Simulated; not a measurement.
# A S vacancy in wurtzite CdS, 95 atoms, charge +2

All numbers come from an electronic-structure code (PAW, plane waves, no spin–orbit coupling) at the single k point (¼, ¼, ¼) without its symmetry partners. The atoms were relaxed with PBEsol in a fixed cell; other functionals are single points on those atoms unless said otherwise. The valence top and gap of the host come from its small cell on a dense mesh, with the band extrema sought between the mesh points, lined up by the mean potential, PBEsol gap 1.09 eV, HSE06 gap 2.26 eV. The charge correction uses an assumed dielectric constant of 9.0.

Cell: a = 12.371 Å, b = 14.284 Å, c = 13.421 Å, α = 90.00°, β = 90.00°, γ = 90.00°.

Nearest atoms after relaxation, from the placed atom (for vacancies from the middle of the vacant sites): Cd at 3.16 Å, Cd at 3.17 Å, Cd at 3.18 Å, Cd at 3.24 Å.

Chemical potentials μ are those of reference phases of the elements at zero temperature by the same functional (the usual solids, diamond for C, grey Sn, and the molecules H2, N2, O2, F2, Cl2, Br2 and S8).

```
functional  E(defect) − E(host) − Σ nμ + q·E_VBM (eV)  monopole (eV)  alignment (eV)  formation energy at E_F = VBM (eV)  moment (μB)              wall time, shared host
    PBEsol                                       0.81           0.68           -0.40                                1.09  0 (no spin)  8.4 s on NVIDIA GB200 (relaxation)
```

Estimate the formation energy and moment that HSE06 gives on these atoms.

0.16 eV at E_F = VBM (-0.14 eV before the monopole term 0.68 eV and the alignment -0.38 eV), moment 0 (no spin).

HSE06 one-electron levels near the gap (the ten most localised at most), from the host's valence top, not corrected for the charge's images:

```
level (eV)  spin  filling  atoms sharing it  element of the atom with most weight
     -0.30  both     2.00              59.8                                spread
     -0.27  both     2.00              56.4                                spread
     -0.25  both     2.00              59.3                                spread
     -0.05  both     2.00              55.3                                spread
      0.01  both     2.00              55.2                                spread
```

All elements are taken at their own reference at once; growth conditions shift these energies, within the limits that competing phases set.

One k point and a cell of this size can leave errors of several tenths of an eV in such numbers.
